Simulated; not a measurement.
Calculation for SnS (rocksalt type): DFT, PBEsol, PAW with the program's default frozen-core files, scalar-relativistic. This run: cell relaxed at zero pressure.

The start is a guessed cell of a prototype that needn't be stable.

Command: `dft run input.yaml --threads 1 --pin off --max-ram 2048MiB --backend cpu --events-out ev --progress --plain --runs-dir out` It took 25 s on 1 thread of Intel(R) Xeon(R) Platinum 8488C (Sapphire Rapids) (shared host), peak memory 0.43 GiB.

```yaml
crystal:
  lattice:
    - [0.0, 2.4810235292, 2.4810235292]
    - [2.4810235292, 0.0, 2.4810235292]
    - [2.4810235292, 2.4810235292, 0.0]
  atoms:
    - { symbol: Sn, position: [0.0, 0.0, 0.0] }
    - { symbol: S, position: [0.5, 0.5, 0.5] }
kpoints:
  mp_grid: { grid: [15, 15, 15] }
scf:
  occupations: { method: fermi_dirac, width: 0.08 }
hamiltonian:
  xc: pbesol
  pseudopotentials: { kind: paw }
output:
  forces: true
  stress: true
relax:
  f_tol: 0.005
  max_steps: 40
  cell: {}
```

Output:

```
Engine: dft
Pseudopotentials: kind: paw
Pseudopotential: Sn, paw, valence charge 14, recommended cutoff 420 eV (normal), Sn.paw
Pseudopotential: S, paw, valence charge 6, recommended cutoff 420 eV (normal), S.paw
Functional definition: PBEsol
  exchange = pbesol_x
  correlation = pbesol_c
Crystal: 2 atoms, lattice volume = 30.544 Å³
Basis set: ecut = 420 eV, 609 PW (Γ), exchange–correlation on 48×48×48 points (8 copies of the dense FFT grid, shifted against one another)
Bands: 14, of which v1, the nominal top of the filled ones, is band 10 counted from 1 (9 counted from 0)
Symmetry: 48 space group operations
Space group: Fm-3m (ITA 225), of the structure as read, at distance tolerance 3.1e-5 Å
k-points: 120 of 3375
Non-local potential: Sn, projectors of the file, l = 0: 2, l = 1: 2, l = 2: 2, l = 3: 2
Non-local potential: S, projectors of the file, l = 0: 2, l = 1: 2, l = 2: 2
PAW form: soft (Blöchl's): semilocal exchange-correlation on the pseudo side does not see the compensation charge
PAW frozen core: Sn, regenerated for the run's functional, and the local potential with it (the file was generated under x = pbe(κ = 0.804, μ = 0.2195149727645171), c = pbe(β = 0.06672455060314922))
PAW frozen core: S, regenerated for the run's functional, and the local potential with it (the file was generated under x = pbe(κ = 0.804, μ = 0.2195149727645171), c = pbe(β = 0.06672455060314922))
PAW one-centre angular grid: Sn, 590 points (default); XC on 64 Gauss nodes
PAW one-centre angular grid: S, 110 points (default); XC on 64 Gauss nodes
Initial density: superposition of atomic densities (neutral atoms: chi_scale 0, normalization atom), corrected by the library's trained network
Initial wavefunctions: pseudopotential atomic-orbital guess
Functional: x = pbesol(κ = 0.804, μ = 0.12345679012345678), c = pbesol(β = 0.046)
SCF iter   1: F=—  HF=-6833.229956 eV  |F-HF|=—  |Δ(HF+E_count)|=         —  Δρ=2.91e-3  dr2=1.95e-3  ethr=1.77e-3  ⟨swp⟩=5.8  Hψ=10227  notcnv=0
preconditioner: auto → Kerker (q_TF=auto, 2.542 Å⁻¹)  [metal: Δε(μ)=0.040 eV  Ē_g=19.410 eV  σ=0.080 eV  W_gap=0.13  n_scr=14 (ndim 8)  ℏωp=30.0 eV  f_vac=0.000  D(μ)=0.56/eV (n_scr^D=0)]
SCF iter   2: F=—  HF=-6833.228000 eV  |F-HF|=—  |Δ(HF+E_count)|=   1.96e-3  Δρ=2.14e-3  dr2=1.03e-3  ethr=9.73e-6  ⟨swp⟩=2.5  Hψ=3752  notcnv=0
SCF iter   3: F=—  HF=-6833.228124 eV  |F-HF|=—  |Δ(HF+E_count)|=   1.24e-4  Δρ=1.39e-3  dr2=3.45e-4  ethr=5.17e-6  ⟨swp⟩=2.0  Hψ=2883  notcnv=0
SCF iter   4: F=—  HF=-6833.227893 eV  |F-HF|=—  |Δ(HF+E_count)|=   2.31e-4  Δρ=5.14e-4  dr2=4.70e-5  ethr=1.73e-6  ⟨swp⟩=2.0  Hψ=2410  notcnv=0
SCF iter   5: F=—  HF=-6833.227854 eV  |F-HF|=—  |Δ(HF+E_count)|=   3.97e-5  Δρ=9.55e-5  dr2=1.63e-6  ethr=2.35e-7  ⟨swp⟩=2.0  Hψ=2868  notcnv=0
SCF iter   6: F=—  HF=-6833.227854 eV  |F-HF|=—  |Δ(HF+E_count)|=   8.34e-9  Δρ=2.80e-5  dr2=1.72e-7  ethr=8.15e-9  ⟨swp⟩=2.0  Hψ=2879  notcnv=0
SCF iter   7: F=-6833.227853 eV  HF=-6833.227853 eV  |F-HF|=2.88e-8  |Δ(HF+E_count)|=   6.64e-8  Δρ=1.06e-5  dr2=2.66e-8  ethr=5.00e-10  ⟨swp⟩=4.0  Hψ=5134  notcnv=0
SCF 1 converged in 7 iterations: F = -6833.227853 eV  dr2 = 2.66e-8
  greatest PAW one-centre occupation: 0.993 electrons in one spin orbital (limit 2), on the Sn atom at site 0 (counted from 0), in its partial waves of l = 2
relax step   1: F+E_penalty+E_count = -6833.22785342 eV  Δ(F+E_penalty+E_count) = +0.000e0 eV  max|allowed force component| = 3.747e-30 eV/Å  Δτ_max = 0.0000 Å  P = +64.458 GPa  Ω = 30.544 Å³  (7 SCF iters, dr2 threshold 1.00e-7 eV, accepted)
Crystal: 2 atoms, lattice volume = 35.232 Å³
Basis set: ecut = 420 eV, 701 PW (Γ), exchange–correlation on 48×48×48 points (8 copies of the dense FFT grid, shifted against one another)
Initial density: handed on by an earlier stage of this run
Initial wavefunctions: those handed on with the density
iter 1 solved again at ethr=4.82e-5 eV; its pass at ethr=3.10e-3 eV (dr2=9.64e-3 eV) is discarded
SCF iter   1: F=—  HF=-6834.599409 eV  |F-HF|=—  |Δ(HF+E_count)|=         —  Δρ=5.79e-3  dr2=9.69e-3  ethr=4.82e-5  ⟨swp⟩=1.2  Hψ=12907  notcnv=0
preconditioner: auto → Kerker (q_TF=auto, 2.483 Å⁻¹)  [metal: Δε(μ)=0.086 eV  Ē_g=18.757 eV  σ=0.080 eV  W_gap=0.26  n_scr=14 (ndim 8)  ℏωp=28.0 eV  f_vac=0.000  D(μ)=0.28/eV (n_scr^D=0)]
SCF iter   2: F=—  HF=-6834.599595 eV  |F-HF|=—  |Δ(HF+E_count)|=   1.86e-4  Δρ=3.63e-3  dr2=3.68e-3  ethr=4.82e-5  ⟨swp⟩=1.0  Hψ=1680  notcnv=0
SCF iter   3: F=—  HF=-6834.599911 eV  |F-HF|=—  |Δ(HF+E_count)|=   3.16e-4  Δρ=6.21e-4  dr2=1.52e-4  ethr=1.84e-5  ⟨swp⟩=1.7  Hψ=2021  notcnv=0
SCF iter   4: F=—  HF=-6834.599931 eV  |F-HF|=—  |Δ(HF+E_count)|=   1.97e-5  Δρ=1.50e-4  dr2=9.22e-6  ethr=7.62e-7  ⟨swp⟩=1.3  Hψ=1787  notcnv=0
SCF iter   5: F=—  HF=-6834.599932 eV  |F-HF|=—  |Δ(HF+E_count)|=   1.25e-6  Δρ=3.66e-5  dr2=2.06e-7  ethr=4.61e-8  ⟨swp⟩=2.2  Hψ=2613  notcnv=0
SCF iter   6: F=-6834.599932 eV  HF=-6834.599932 eV  |F-HF|=5.64e-9  |Δ(HF+E_count)|=   6.54e-8  Δρ=7.09e-6  dr2=1.26e-8  ethr=1.00e-9  ⟨swp⟩=4.0  Hψ=5155  notcnv=0
SCF 2 converged in 6 iterations: F = -6834.599932 eV  dr2 = 1.26e-8
relax step   2: F+E_penalty+E_count = -6834.59993171 eV  Δ(F+E_penalty+E_count) = -1.372e0 eV  max|allowed force component| = 1.578e-30 eV/Å  Δτ_max = 0.0000 Å  P = +32.513 GPa  Ω = 35.232 Å³  energy of the carried Pulay correction = -3.263e-3 eV  (6 SCF iters, dr2 threshold 2.00e-7 eV, accepted)
Crystal: 2 atoms, lattice volume = 40.377 Å³
Basis set: ecut = 420 eV, 749 PW (Γ), exchange–correlation on 48×48×48 points (8 copies of the dense FFT grid, shifted against one another)
iter 1 solved again at ethr=2.86e-5 eV; its pass at ethr=3.10e-3 eV (dr2=5.72e-3 eV) is discarded
SCF iter   1: F=—  HF=-6835.298414 eV  |F-HF|=—  |Δ(HF+E_count)|=         —  Δρ=4.15e-3  dr2=5.63e-3  ethr=2.86e-5  ⟨swp⟩=1.1  Hψ=12994  notcnv=0
preconditioner: auto → Kerker (q_TF=auto, 2.427 Å⁻¹)  [metal: Δε(μ)=0.045 eV  Ē_g=18.141 eV  σ=0.080 eV  W_gap=0.14  n_scr=14 (ndim 8)  ℏωp=26.1 eV  f_vac=0.000  D(μ)=0.21/eV (n_scr^D=0)]
SCF iter   2: F=—  HF=-6835.299163 eV  |F-HF|=—  |Δ(HF+E_count)|=   7.50e-4  Δρ=2.73e-3  dr2=2.78e-3  ethr=2.81e-5  ⟨swp⟩=1.0  Hψ=1680  notcnv=0
SCF iter   3: F=—  HF=-6835.299462 eV  |F-HF|=—  |Δ(HF+E_count)|=   2.98e-4  Δρ=4.28e-4  dr2=9.21e-5  ethr=1.39e-5  ⟨swp⟩=1.0  Hψ=1680  notcnv=0
[... lines left out ...]
SCF iter   3: F=—  HF=-6835.558480 eV  |F-HF|=—  |Δ(HF+E_count)|=   6.07e-9  Δρ=4.57e-6  dr2=1.64e-8  ethr=2.00e-9  ⟨swp⟩=2.1  Hψ=1934  notcnv=0
SCF iter   4: F=-6835.558480 eV  HF=-6835.558480 eV  |F-HF|=1.49e-10  |Δ(HF+E_count)|=   5.81e-9  Δρ=1.10e-6  dr2=8.00e-10  ethr=7.87e-11  ⟨swp⟩=4.0  Hψ=5166  notcnv=0
SCF 9 converged in 4 iterations: F = -6835.558480 eV  dr2 = 8.00e-10
relax step   9: F+E_penalty+E_count = -6835.55848028 eV  Δ(F+E_penalty+E_count) = -4.630e-6 eV  max|allowed force component| = 1.200e-30 eV/Å  Δτ_max = 0.0000 Å  P = +0.004 GPa  Ω = 47.346 Å³  energy of the carried Pulay correction = -8.973e-5 eV  (4 SCF iters, dr2 threshold 1.57e-8 eV, accepted)
iter 1 solved again at ethr=1.56e-7 eV; its pass at ethr=3.10e-3 eV (dr2=3.12e-5 eV) is discarded
SCF iter   1: F=—  HF=-6835.558565 eV  |F-HF|=—  |Δ(HF+E_count)|=         —  Δρ=9.74e-6  dr2=7.95e-9  ethr=1.56e-7  ⟨swp⟩=3.1  Hψ=13946  notcnv=0
eigensolver tolerance schedule: the retry pair's looser diagonalisation over-reported the residual by 3928.32 of it (diagonalisation noise at 0.25 of the residual, at the tolerance the schedule requests for it); recorded, not acted on — ethr = c·dr2/N_el stays at c = 1.0e-1
preconditioner: auto → Kerker (q_TF=auto, 2.363 Å⁻¹)  [metal: Δε(μ)=0.153 eV  Ē_g=17.574 eV  σ=0.080 eV  W_gap=0.44  n_scr=14 (ndim 8)  ℏωp=24.1 eV  f_vac=0.000  D(μ)=0.11/eV (n_scr^D=0)]
SCF iter   2: F=—  HF=-6835.558568 eV  |F-HF|=—  |Δ(HF+E_count)|=   3.36e-6  Δρ=4.73e-6  dr2=2.12e-9  ethr=3.97e-11  ⟨swp⟩=2.5  Hψ=3056  notcnv=0
SCF iter   3: F=—  HF=-6835.558568 eV  |F-HF|=—  |Δ(HF+E_count)|=   3.20e-9  Δρ=1.58e-6  dr2=3.37e-10  ethr=1.06e-11  ⟨swp⟩=2.1  Hψ=2159  notcnv=0
SCF iter   4: F=-6835.558568 eV  HF=-6835.558568 eV  |F-HF|=3.64e-12  |Δ(HF+E_count)|=  3.48e-10  Δρ=1.72e-7  dr2=1.10e-11  ethr=1.00e-12  ⟨swp⟩=4.7  Hψ=7590  notcnv=0
SCF 10 converged in 4 iterations: F = -6835.558568 eV  dr2 = 1.10e-11
relax step  10: F+E_penalty+E_count = -6835.55856806 eV  Δ(F+E_penalty+E_count) = -8.778e-5 eV  max|allowed force component| = 1.578e-30 eV/Å  Δτ_max = 0.0000 Å  P = +0.003 GPa  Ω = 47.346 Å³  stress off target by 2.69e-3 GPa  SCF on the basis re-selected at this cell (its energy is not comparable with the rows above)  (4 SCF iters)
basis re-selected at this cell: Δ(F+E_penalty+E_count) = -8.778e-5 eV, ΔP = -0.002 GPa vs the last step (what re-selecting the basis moved, of the pressure what is left beyond the Pulay correction that the steps carried, after the strain that the cell walked since its last selection, with what the two solves' SCF thresholds leave and, on support functions, any second-order correction that the steps lacked; it is no measure of the basis error at this ecutwfc). This SCF's stress stands 2.69e-3 GPa from its target on what of the cell is left free (relax.cell.stress_tol is 5.00e-2 GPa) and its largest allowed force component is 1.58e-30 eV/Å (relax.f_tol is 5.00e-3 eV/Å): within both
SCF converged after 4 iterations
Free energy (F): -6835.558568 eV
Harris-Foulkes:  -6835.558568 eV  (|F-HF|=3.64e-12)
Internal energy: -6835.555905 eV  (E = F + TS)
E sigma→0 (E₀):  -6835.557236 eV
Entropy (-TS):   -0.002663 eV (-1.332 meV/atom)
Fermi energy:    9.132288 eV
--- Per-component energies (eV) ---
  E_band       = -95.110291
  E_kinetic    = 291.733187
  E_local      = -1034.957569  (includes V_loc(G=0)·N_el)
  E_nonlocal   = -2.286795
  E_hartree    = 594.332023
  E_xc         = -476.363654
  E_vxc        = -185.138757  (∫ρ·V_xc dr)
  E_paw        = -4645.248391  (= ΣΔE_a)
  E_vpaw       = -353.124315  (= ΣTr[D̂ρ^β])
  E_aug_tail   = 0.000001  (compensation charges beyond the density's cutoff)
  E_ewald      = -1563.111496
  E_core_change = 0.346789  (= ΣΔE_core)
  E_smearing   = -0.002663  (= −TS)
  E_closure    = 0.000000  (closes the sum)
  Σ components = -6835.558568   (vs F -6835.558568, Δ=0.00e0)
--- Forces (eV/Å), atoms counted from 1 ---
  atom   1  Sn     0.00000000    -0.00000000     0.00000000
  atom   2  S      0.00000000    -0.00000000     0.00000000
  max |Σ_I F_I| component: 4.21e-30 eV/Å
--- Stress (GPa, compression-positive) ---
        0.002687      -0.000000      -0.000000
       -0.000000       0.002687      -0.000000
       -0.000000      -0.000000       0.002687
  P = ⅓ Tr σ = 0.0027 GPa (0.027 kbar)
--- Relaxed structure (8 steps of the walk, 8 accepted, 2 SCFs on fresh bases) ---
  F+E_penalty+E_count = -6835.55856806 eV   max|allowed force component| = 1.578e-30 eV/Å   (the final SCF, on the basis selected at the relaxed cell)
  cell:  # Å, volume = 47.3464 Å³
    - [-1.557264534090945e-33, 2.8713477977133626, 2.8713477977133626]
    - [2.8713477977133626, -6.321531362938786e-34, 2.8713477977133626]
    - [2.8713477977133626, 2.8713477977133626, -7.85005753817977e-34]
  atoms:
    - { symbol: Sn, position: [-4.043043126740813e-37, 1.111836859853812e-36, 1.9204454852025486e-36] }
    - { symbol: S, position: [0.5, 0.5, 0.5] }
```

Next run (the series' base cell), as changes to the input before:

```diff
   lattice:
-    - [0.0, 2.4810235292, 2.4810235292]
-    - [2.4810235292, 0.0, 2.4810235292]
-    - [2.4810235292, 2.4810235292, 0.0]
+    - [0.0, 2.8713477977, 2.8713477977]
+    - [2.8713477977, 0.0, 2.8713477977]
+    - [2.8713477977, 2.8713477977, 0.0]
   atoms:
   mp_grid: { grid: [15, 15, 15] }
+  band_path:
+    path:
+      - [0.0, 0.0, 0.0]
+      - [0.5, 0.0, 0.5]
+      - [0.625, 0.25, 0.625]
+      - [0.375, 0.375, 0.75]
+      - [0.0, 0.0, 0.0]
+      - [0.5, 0.5, 0.5]
+      - [0.5, 0.25, 0.75]
+      - [0.5, 0.0, 0.5]
+    npoints: 8
 scf:
   stress: true
-relax:
-  f_tol: 0.005
-  max_steps: 40
-  cell: {}
+  eigenvalues: true
+  populations: true
+  dos: { projected: true, de: 0.2, e_range: [-14, 8] }
+  write_density: true
+  write_potential: true
+  elf: true
+  volumetric_format: npy
```

Command: `dft run input.yaml --threads 1 --pin off --max-ram 2048MiB --backend cpu --events-out ev --progress --plain --runs-dir out` It took 5.1 s on 1 thread of Intel(R) Xeon(R) Platinum 8488C (Sapphire Rapids), with other jobs on the host, peak memory 0.42 GiB.

Results part of the output:

```
SCF 1 converged in 6 iterations: F = -6835.558568 eV  dr2 = 6.80e-8
  greatest PAW one-centre occupation: 0.993 electrons in one spin orbital (limit 2), on the Sn atom at site 0 (counted from 0), in its partial waves of l = 2
NSCF: frozen V_eff on 57 k-points
SCF converged after 6 iterations
Free energy (F): -6835.558568 eV
Harris-Foulkes:  -6835.558568 eV  (|F-HF|=1.96e-8)
Internal energy: -6835.555905 eV  (E = F + TS)
E sigma→0 (E₀):  -6835.557237 eV
Entropy (-TS):   -0.002663 eV (-1.331 meV/atom)
Fermi energy:    9.132367 eV
--- Per-component energies (eV) ---
  E_band       = -95.107971
  E_kinetic    = 291.732658
  E_local      = -1034.957856  (includes V_loc(G=0)·N_el)
  E_nonlocal   = -2.286220
  E_hartree    = 594.332583
  E_xc         = -476.363472
  E_vxc        = -185.138555  (∫ρ·V_xc dr)
  E_paw        = -4645.248892  (= ΣΔE_a)
  E_vpaw       = -353.125839  (= ΣTr[D̂ρ^β])
  E_aug_tail   = 0.000001  (compensation charges beyond the density's cutoff)
  E_ewald      = -1563.111496
  E_core_change = 0.346789  (= ΣΔE_core)
  E_smearing   = -0.002663  (= −TS)
  E_closure    = -0.000000  (closes the sum)
  Σ components = -6835.558568   (vs F -6835.558568, Δ=0.00e0)
--- Forces (eV/Å), atoms counted from 1 ---
  atom   1  Sn    -0.00000000    -0.00000000     0.00000000
  atom   2  S      0.00000000     0.00000000     0.00000000
  max |Σ_I F_I| component: 2.47e-30 eV/Å
--- Stress (GPa, compression-positive) ---
        0.002839      -0.000000      -0.000000
        0.000000       0.002839       0.000000
        0.000000       0.000000       0.002839
  P = ⅓ Tr σ = 0.0028 GPa (0.028 kbar)
--- Band table (eV; the first three rows and the last of 120) ---
  k-point 0: bands = ["-12.5869", "-12.5869", "-12.5869", "-12.5819", "-12.5819", "-5.2715", "4.2187", "6.2792", "6.2792", "6.2792", "13.8817", "13.8817", "13.8817", "14.7654"]
  k-point 1: bands = ["-12.5867", "-12.5863", "-12.5863", "-12.5820", "-12.5820", "-5.2329", "3.9378", "6.2844", "6.2844", "6.5221", "13.4142", "13.5274", "13.5274", "14.8996"]
  k-point 2: bands = ["-12.5862", "-12.5860", "-12.5860", "-12.5811", "-12.5811", "-5.1194", "3.3249", "6.3007", "6.3007", "7.0202", "12.6029", "12.8378", "12.8378", "14.9833"]
  k-point 119: bands = ["-12.6138", "-12.5808", "-12.5786", "-12.5757", "-12.5567", "-3.6585", "1.8183", "3.5917", "3.8948", "7.8523", "10.7277", "13.2234", "13.5008", "16.3092"]
--- Löwdin populations: 2 sites ---
  site symbol       q [e]
     0     Sn     13.5916
     1      S      6.3386
  spilling = 0.003492 (of n_electrons = 20.000000)
```

Next run (volume at 0.94 of the series' base cell), as changes to the input before:

```diff
   lattice:
-    - [0.0, 2.8713477977, 2.8713477977]
-    - [2.8713477977, 0.0, 2.8713477977]
-    - [2.8713477977, 2.8713477977, 0.0]
+    - [0.0, 2.8127324159, 2.8127324159]
+    - [2.8127324159, 0.0, 2.8127324159]
+    - [2.8127324159, 2.8127324159, 0.0]
   atoms:
   mp_grid: { grid: [15, 15, 15] }
-  band_path:
-    path:
-      - [0.0, 0.0, 0.0]
-      - [0.5, 0.0, 0.5]
-      - [0.625, 0.25, 0.625]
-      - [0.375, 0.375, 0.75]
-      - [0.0, 0.0, 0.0]
-      - [0.5, 0.5, 0.5]
-      - [0.5, 0.25, 0.75]
-      - [0.5, 0.0, 0.5]
-    npoints: 8
 scf:
   populations: true
-  dos: { projected: true, de: 0.2, e_range: [-14, 8] }
-  write_density: true
-  write_potential: true
-  elf: true
-  volumetric_format: npy
```

Results part of the output:

```
the search or the solves at the SCF's close seem to have found levels that the self-consistency loop had missed (the run counts 1). By its estimate they hold under 1e-12 electrons; where the run keeps them, the occupations were computed again with them
SCF 1 converged in 6 iterations: F = -6835.522826 eV  dr2 = 3.27e-8
  greatest PAW one-centre occupation: 0.993 electrons in one spin orbital (limit 2), on the Sn atom at site 0 (counted from 0), in its partial waves of l = 2
SCF converged after 6 iterations
Free energy (F): -6835.522826 eV
Harris-Foulkes:  -6835.522826 eV  (|F-HF|=3.45e-8)
Internal energy: -6835.519699 eV  (E = F + TS)
E sigma→0 (E₀):  -6835.521262 eV
Entropy (-TS):   -0.003126 eV (-1.563 meV/atom)
Fermi energy:    10.104308 eV
--- Per-component energies (eV) ---
  E_band       = -79.118985
  E_kinetic    = 293.663361
  E_local      = -987.191057  (includes V_loc(G=0)·N_el)
  E_nonlocal   = -2.055704
  E_hartree    = 578.164121
  E_xc         = -477.193628
  E_vxc        = -186.258676  (∫ρ·V_xc dr)
  E_paw        = -4645.567934  (= ΣΔE_a)
  E_vpaw       = -353.596575  (= ΣTr[D̂ρ^β])
  E_aug_tail   = 0.000001  (compensation charges beyond the density's cutoff)
  E_ewald      = -1595.685650
  E_core_change = 0.346789  (= ΣΔE_core)
  E_smearing   = -0.003126  (= −TS)
  E_closure    = 0.000000  (closes the sum)
  Σ components = -6835.522826   (vs F -6835.522826, Δ=0.00e0)
--- Forces (eV/Å), atoms counted from 1 ---
  atom   1  Sn    -0.00000000     0.00000000     0.00000000
  atom   2  S      0.00000000    -0.00000000     0.00000000
  max |Σ_I F_I| component: 6.05e-30 eV/Å
--- Stress (GPa, compression-positive) ---
        4.244528      -0.000000       0.000000
       -0.000000       4.244528       0.000000
       -0.000000       0.000000       4.244528
  P = ⅓ Tr σ = 4.2445 GPa (42.445 kbar)
--- Band table (eV; the first three rows and the last of 120) ---
  k-point 0: bands = ["-11.6735", "-11.6735", "-11.6735", "-11.6712", "-11.6712", "-4.8501", "5.3823", "6.9859", "6.9859", "6.9859", "15.0925", "15.0925", "15.0925", "15.5777"]
  k-point 1: bands = ["-11.6733", "-11.6731", "-11.6731", "-11.6711", "-11.6711", "-4.8075", "4.9976", "6.9914", "6.9914", "7.3266", "14.4999", "14.6560", "14.6560", "15.7602"]
  k-point 2: bands = ["-11.6746", "-11.6746", "-11.6728", "-11.6681", "-11.6681", "-4.6822", "4.2521", "7.0090", "7.0090", "7.9377", "13.6366", "13.8867", "13.8867", "15.9261"]
  k-point 119: bands = ["-11.7159", "-11.6691", "-11.6645", "-11.6595", "-11.6348", "-2.9968", "2.5080", "4.0898", "4.4247", "8.7900", "11.7110", "14.1915", "14.5165", "17.4839"]
--- Löwdin populations: 2 sites ---
  site symbol       q [e]
     0     Sn     13.6177
     1      S      6.3044
  spilling = 0.003895 (of n_electrons = 20.000000)
```

Next run (volume at 0.88 of the series' base cell), as changes to the input before:

```diff
   lattice:
-    - [0.0, 2.8127324159, 2.8127324159]
-    - [2.8127324159, 0.0, 2.8127324159]
-    - [2.8127324159, 2.8127324159, 0.0]
+    - [0.0, 2.7515665709, 2.7515665709]
+    - [2.7515665709, 0.0, 2.7515665709]
+    - [2.7515665709, 2.7515665709, 0.0]
   atoms:
```

Results part of the output:

```
SCF 1 converged in 6 iterations: F = -6835.399069 eV  dr2 = 9.19e-8
  greatest PAW one-centre occupation: 0.993 electrons in one spin orbital (limit 2), on the Sn atom at site 0 (counted from 0), in its partial waves of l = 2
SCF converged after 6 iterations
Free energy (F): -6835.399069 eV
Harris-Foulkes:  -6835.399069 eV  (|F-HF|=2.38e-9)
Internal energy: -6835.395127 eV  (E = F + TS)
E sigma→0 (E₀):  -6835.397098 eV
Entropy (-TS):   -0.003941 eV (-1.971 meV/atom)
Fermi energy:    11.218523 eV
--- Per-component energies (eV) ---
  E_band       = -61.220551
  E_kinetic    = 295.952704
  E_local      = -935.627214  (includes V_loc(G=0)·N_el)
  E_nonlocal   = -1.781666
  E_hartree    = 560.967353
  E_xc         = -478.129586
  E_vxc        = -187.522716  (∫ρ·V_xc dr)
  E_paw        = -4645.966625  (= ΣΔE_a)
  E_vpaw       = -354.186718  (= ΣTr[D̂ρ^β])
  E_aug_tail   = 0.000001  (compensation charges beyond the density's cutoff)
  E_ewald      = -1631.156883
  E_core_change = 0.346789  (= ΣΔE_core)
  E_smearing   = -0.003941  (= −TS)
  E_closure    = 0.000000  (closes the sum)
  Σ components = -6835.399069   (vs F -6835.399069, Δ=0.00e0)
--- Forces (eV/Å), atoms counted from 1 ---
  atom   1  Sn     0.00000000     0.00000000     0.00000000
  atom   2  S      0.00000000    -0.00000000     0.00000000
  max |Σ_I F_I| component: 8.02e-30 eV/Å
--- Stress (GPa, compression-positive) ---
       10.008473       0.000000      -0.000000
       -0.000000      10.008473       0.000000
        0.000000       0.000000      10.008473
  P = ⅓ Tr σ = 10.0085 GPa (100.085 kbar)
--- Band table (eV; the first three rows and the last of 120) ---
  k-point 0: bands = ["-10.6611", "-10.6611", "-10.6600", "-10.6600", "-10.6600", "-4.3799", "6.7134", "7.7907", "7.7907", "7.7907", "16.4562", "16.4562", "16.4562", "16.4951"]
  k-point 1: bands = ["-10.6620", "-10.6620", "-10.6598", "-10.6585", "-10.6585", "-4.3330", "6.1632", "7.7970", "7.7970", "8.2903", "15.6557", "15.8933", "15.8933", "16.7379"]
  k-point 2: bands = ["-10.6648", "-10.6648", "-10.6592", "-10.6539", "-10.6539", "-4.1947", "5.2697", "7.8168", "7.8168", "9.0263", "14.7629", "15.0506", "15.0506", "17.0273"]
  k-point 119: bands = ["-10.7244", "-10.6589", "-10.6491", "-10.6422", "-10.6096", "-2.2406", "3.2683", "4.6580", "5.0317", "9.8648", "12.8204", "15.2500", "15.6273", "18.8445"]
--- Löwdin populations: 2 sites ---
  site symbol       q [e]
     0     Sn     13.6449
     1      S      6.2668
  spilling = 0.004415 (of n_electrons = 20.000000)
```

Spin–orbit coupling is left out, which matters for the heavy atoms. The PAW files were made under PBE.
